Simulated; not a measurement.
Co, bcc: geometry optimisation

Method: DFT, revPBE, plane waves (420 eV) with PAW, scalar-relativistic. The PAW files were generated under PBE, with cores re-solved for the functional.

k-point mesh 16×16×16, Fermi-Dirac smearing 0.1 eV, no spin polarisation. Cell and atoms relax.

Starting structure:

```
Co
1.0
    -1.40414    1.40414    1.40414
     1.40414   -1.40414    1.40414
     1.40414    1.40414   -1.40414
Co
1
Cartesian
  0.0000 0.0000 0.0000
```

**Question.** What cell does the relaxation end in?

**Answer.** Im-3m with a = 2.782 Å; 10.77 Å³ per atom against 11.07 at the start (-2.8 %).

**Question.** How much energy does the relaxation gain?

**Answer.** 5.7 meV per atom.

Spin polarisation is off here; a magnetic state may lie lower.

Run time: the revPBE relaxation behind this took 3.2 s of wall time on 2 threads of Arm Neoverse V2. The host was shared with other jobs. The program was a development build.
